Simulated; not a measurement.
# Equation of state of titanium, omega (AlB2-type)

These are results of DFT, RPBE, plane waves (420 eV) with PAW, scalar-relativistic, not measurements. The PAW files were generated under PBE, with cores re-solved for the functional.

The cell is scaled uniformly from the relaxed one, with fractional coordinates and shape fixed. Energies are extrapolated to zero smearing, pressures are those at the given smearing. Magnetic state: spin not included.

```json
{"V (Å³/atom)": "15.549", "E − E₀ (meV/atom)": "98.9", "P (GPa)": "16.83"}
{"V (Å³/atom)": "16.255", "E − E₀ (meV/atom)": "40.4", "P (GPa)": "10.15"}
{"V (Å³/atom)": "16.962", "E − E₀ (meV/atom)": "9.0", "P (GPa)": "4.60"}
{"V (Å³/atom)": "17.669", "E − E₀ (meV/atom)": "0.0", "P (GPa)": "0.00"}
{"V (Å³/atom)": "18.376", "E − E₀ (meV/atom)": "9.6", "P (GPa)": "-3.82"}
{"V (Å³/atom)": "19.082", "E − E₀ (meV/atom)": "34.7", "P (GPa)": "-6.97"}
{"V (Å³/atom)": "19.789", "E − E₀ (meV/atom)": "72.6", "P (GPa)": "-9.59"}
```

Task: Fit a third-order Birch-Murnaghan equation.

Result: V₀ = 17.64 Å³/atom, B₀ = 106 GPa, B₀′ = 3.6.

Timing: 7 timed runs behind this (RPBE equation of state; inputs of 3 atoms) took 1.9 to 3.2 s of wall time each (median 2.1 s), on 2 threads of Arm Neoverse V2. The hosts were shared, and the program was a development build.
